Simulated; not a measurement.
An input:

```yaml
crystal:
  lattice:
    - [-1.5063593275, 1.5063593275, 1.5063593275]
    - [1.5063593275, -1.5063593275, 1.5063593275]
    - [1.5063593275, 1.5063593275, -1.5063593275]
  atoms:
    - { symbol: Zn, position: [0.0, 0.0, 0.0] }
hamiltonian:
  xc: lda
  pseudopotentials:
    kind: paw_fr
    paw:
      Zn: "pseudopotentials/Zn.paw"
basis:
  ecutwfc: 420
  fft_grid_basis: typed
kpoints:
  mp_grid: { grid: [15, 15, 15], shift: [0, 0, 0] }
magnetization:
  noncollinear: true
  spin_orbit: true
scf:
  occupations: { method: fermi_dirac, width: 0.1 }
output:
  write_density: true
  write_potential: true
  elf: true
  volumetric_format: npy
```

Output

```
Warning: the record states the generating functional pbe (its physics header spells it `PBE`), which answers neither for hamiltonian.xc's functional nor for the lda family's — results may be inconsistent (PPs are generated against a specific XC)
Engine: dft, aarch64-unknown-linux-gnu
Pseudopotentials: kind: paw_fr
Pseudopotential: Zn, paw_fr, valence charge 12, recommended cutoff 420 eV (normal) 
Functional definition: SPW92
  exchange = slater_x
  correlation = pw_c
non-collinear run that drives no moment, with spin-orbit: no starting moment large enough to seed its density (crystal.atoms[].spin), no starting occupations that ask for one, no magnetisation constraint and no magnetic field, so the semilocal B_xc is pinned to zero
Crystal: 1 atoms, lattice volume = 13.672 Å³
Basis set: ecut = 420 eV, 249 PW (Γ)
Bands: 20, of which v1, the nominal top of the filled ones, is band 12 counted from 1 (11 counted from 0)
Symmetry: 48 space group operations + 48 with time reversal
Magnetic group: BNS 229.141 (UNI 1643), of the structure as read, at distance tolerance 2.4e-5 Å
k-points: 120 of 3375
Projection manifold: j_resolved (fully-relativistic pseudo-atomic orbitals)
Non-local potential: Zn, projectors of the file, l = 0: 2, l = 1: 4, l = 2: 6, l = 3: 2
PAW form: soft (Blöchl's): semilocal exchange-correlation on the pseudo side does not see the compensation charge
PAW frozen core: Zn, regenerated for the run's functional, and the local potential with it (the file was generated under x = pbe(κ = 0.804, μ = 0.2195149727645171), c = pbe(β = 0.06672455060314922))
PAW one-centre angular grid: Zn, 590 points (default); XC on 64 Gauss nodes
Initial density: superposition of atomic densities (chi_scale 0.1, normalization cell)
Initial wavefunctions: pseudopotential atomic-orbital guess
Functional: x = slater, c = lda
SCF iter   1: F=—  HF=-3246.377844 eV  |F-HF|=—  |Δ(HF+E_count)|=         —  Δρ=6.54e-2  dr2=4.66e-1  dr2_m=0.00e0 (ungated)  ethr=3.10e-3  |M|=0.00e0 ∫|m|=0.00e0 μB  |m|>n=0.0e0 m-floor=0.0e0 τ_xc=0.0e0  β_m=0.30  ⟨swp⟩=5.5  Hψ=6236  notcnv=0  defer=14
SCF iter   2: F=—  HF=-3246.240203 eV  |F-HF|=—  |Δ(HF+E_count)|=   1.38e-1  Δρ=1.64e-2  dr2=2.98e-2  dr2_m=0.00e0 (ungated)  ethr=3.10e-3  |M|=0.00e0 ∫|m|=0.00e0 μB  |m|>n=0.0e0 m-floor=0.0e0 τ_xc=0.0e0  β_m=0.32  ⟨swp⟩=2.9  Hψ=2644  notcnv=0  defer=284
SCF iter   3: F=—  HF=-3246.226451 eV  |F-HF|=—  |Δ(HF+E_count)|=   1.38e-2  Δρ=1.01e-2  dr2=1.14e-2  dr2_m=0.00e0 (ungated)  ethr=2.49e-4  |M|=0.00e0 ∫|m|=0.00e0 μB  |m|>n=0.0e0 m-floor=0.0e0 τ_xc=0.0e0  β_m=0.49  ⟨swp⟩=1.1  Hψ=1515  notcnv=0  defer=290
SCF iter   4: F=—  HF=-3246.220154 eV  |F-HF|=—  |Δ(HF+E_count)|=   6.30e-3  Δρ=1.98e-3  dr2=1.46e-4  dr2_m=0.00e0 (ungated)  ethr=9.47e-5  |M|=0.00e0 ∫|m|=0.00e0 μB  |m|>n=0.0e0 m-floor=0.0e0 τ_xc=0.0e0  β_m=0.75  ⟨swp⟩=2.5  Hψ=1763  notcnv=0  defer=290
SCF iter   5: F=—  HF=-3246.220270 eV  |F-HF|=—  |Δ(HF+E_count)|=   1.16e-4  Δρ=3.50e-4  dr2=6.48e-6  dr2_m=0.00e0 (ungated)  ethr=1.22e-6  |M|=0.00e0 ∫|m|=0.00e0 μB  |m|>n=0.0e0 m-floor=0.0e0 τ_xc=0.0e0  β_m=0.65  ⟨swp⟩=2.1  Hψ=1597  notcnv=0  defer=290
SCF iter   6: F=—  HF=-3246.220263 eV  |F-HF|=—  |Δ(HF+E_count)|=   7.05e-6  Δρ=2.54e-5  dr2=4.30e-8  dr2_m=0.00e0 (ungated)  ethr=8.33e-10  |M|=0.00e0 ∫|m|=0.00e0 μB  |m|>n=0.0e0 m-floor=0.0e0 τ_xc=0.0e0  β_m=0.82  ⟨swp⟩=6.9  Hψ=6994  notcnv=0
SCF iter   7: F=-3246.220263 eV  HF=-3246.220263 eV  |F-HF|=7.50e-11  |Δ(HF+E_count)|=   1.31e-8  Δρ=1.02e-6  dr2=5.38e-11  dr2_m=0.00e0 (ungated)  ethr=3.58e-10  |M|=0.00e0 ∫|m|=0.00e0 μB  |m|>n=0.0e0 m-floor=0.0e0 τ_xc=0.0e0  ⟨swp⟩=1.2  Hψ=3380  notcnv=0
SCF 1 converged in 7 iterations: F = -3246.220263 eV  dr2 = 5.38e-11
SCF converged after 7 iterations
Magnetization: |M| = 0.0000 μB,  M = (+0.0000, +0.0000, +0.0000) μB
Absolute magnetization: 0.0000 μB (∫|m|)
  site 0: m = (+0.0000, +0.0000, +0.0000) μB, |m| = 0.0000 μB  (R = 1.08 Å)
Free energy (F): -3246.220263 eV
Harris-Foulkes:  -3246.220263 eV  (|F-HF|=7.50e-11)
Internal energy: -3246.210507 eV  (E = F + TS)
E sigma→0 (E₀):  -3246.215385 eV
Entropy (-TS):   -0.009756 eV (-9.756 meV/atom)
Fermi energy:    12.509410 eV
--- Per-component energies (eV) ---
  E_band       = 60.585809
  E_kinetic    = 132.567954
  E_local      = -1465.008952  (includes V_loc(G=0)·N_el)
  E_nonlocal   = 613.208960
  E_hartree    = 613.628888
  E_xc         = -136.777523
  E_vxc        = -55.056339  (∫ρ·V_xc dr)
  E_paw        = -1753.012921  (= ΣΔE_a)
  E_vpaw       = -392.382866  (= ΣTr[D̂ρ^β])
  E_aug_tail   = -0.000369  (compensation charges beyond the density's cutoff)
  E_ewald      = -1252.378592
  E_core_change = 1.562049  (= ΣΔE_core)
  E_smearing   = -0.009756  (= −TS)
  E_closure    = -0.000000  (closes the sum)
  Σ components = -3246.220263   (vs F -3246.220263, Δ=0.00e0)
--- Band table (eV; the first three rows and the last of 120) ---
  k-point 0: bands = ["1.0519", "1.0519", "4.1476", "4.1476", "4.1476", "4.1476", "4.4006", "4.4006", "4.9293", "4.9293", "4.9293", "4.9293", "32.8538", "32.8538", "33.4093", "33.4093", "33.4093", "33.4093", "33.8943", "33.8943"]
  k-point 1: bands = ["1.2046", "1.2046", "4.1427", "4.1427", "4.1661", "4.1661", "4.4125", "4.4125", "4.9135", "4.9135", "4.9319", "4.9319", "30.7368", "30.7368", "31.9533", "31.9533", "32.3548", "32.3548", "33.0120", "33.0120"]
  k-point 2: bands = ["1.6522", "1.6522", "4.1217", "4.1217", "4.2013", "4.2013", "4.4748", "4.4748", "4.8766", "4.8766", "4.9405", "4.9405", "27.1310", "27.1310", "30.1401", "30.1401", "30.6717", "30.6717", "31.7780", "31.7780"]
  k-point 119: bands = ["3.5487", "3.5487", "3.5519", "3.5519", "5.1215", "5.1215", "5.1299", "5.1299", "5.3378", "5.3378", "15.8963", "15.8963", "16.7706", "16.7706", "16.9349", "16.9349", "21.3213", "21.3213", "21.6035", "21.6035"]
```

Run time: the run behind this needed 3.7 s on 2 threads (processor not recorded). The program was a development build.
